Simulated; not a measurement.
Computed with DFT PBE, scalar-relativistic, plane waves, PAW. All cells share a 420 eV cutoff and Γ-centred k meshes spaced about 0.3 Å⁻¹ or finer (0.25 for metals, 2π included). No spin polarisation.

All energies are static (0 K, no zero-point motion).

Two forms of Li2ScS2 were relaxed alike.

A.

Space group R-3m:H (No. 166). a = 3.679 Å, b = 3.679 Å, c = 26.957 Å, α = 90.00°, β = 90.00°, γ = 120.00°
```csv
atom,site,symmetry,x,y,z
Li,6c,3m,0.6667,0.3333,0.7642
Sc,3a,-3m,0.0000,0.0000,0.0000
S,6c,3m,0.3333,0.6667,0.9429
```

B.

Space group P-3m1 (No. 164). a = 3.601 Å, b = 3.601 Å, c = 9.263 Å, α = 90.00°, β = 90.00°, γ = 120.00°
```
atom  site  symmetry       x       y       z
  Li    2c       3m. 0.0000  0.0000  0.3158
  Sc    1a      -3m. 0.0000  0.0000  0.0000
   S    2d       3m. 0.3333  0.6667  0.1698
```

Question: Which is lower in energy, and by how much?

Answer: A is lower, by 41 meV/atom. A has space group R-3m (No. 166), 21.1 Å³/atom and no gap on its mesh; B has space group P-3m1 (No. 164), 20.8 Å³/atom and no gap. In A, around Li lie 3 S at 2.39 Å; around Sc lie 6 S at 2.62 Å; S is surrounded by 3 Li at 2.39 Å and 3 Sc at 2.62 Å. In B, Li has 3 S at 2.48 Å and 1 Sc at 2.92 Å; around Sc lie 6 S at 2.61 Å and 2 Li at 2.92 Å; S has 3 Li at 2.48 Å and 3 Sc at 2.61 Å. Both come from trial cells of a structure search, whose lowest cell (P-3m1, 16.2 Å³/atom) lies 60 meV/atom below the lower of the two.

No dispersion correction is applied, so the spacing and binding between layers, chains or molecules are poorly described (R-3m, P-3m1), and this can change margins and order among such cells. In R-3m, P-3m1 an odd number of electrons in the primitive cell allows no gap without spin; a larger cell or a magnetic state could open one. Trial moments fell under 0.15 μB along the way in R-3m and P-3m1; another start might hold them. With atoms moved at random, A came back. B had no clear such test and can be a saddle point. Some structure types and database cells were kept out of the candidates from the start, so a known form may be missing.

Wall-clock times with 5 atoms in the input, where recorded: PBE single point (2 runs), 5.2 to 15 s each; PBE cell relaxation (3 runs), 21 to 71 s each. They ran on one thread of Intel Xeon Platinum 8375C (Ice Lake). Launch command: `dft run input.yaml --threads 1 --pin off --max-ram 2560MiB --backend cpu --events-out ev --progress --plain --runs-dir out`. Each time covers all that its run computed. The hosts were shared, so the times are rough. The program was a development build.
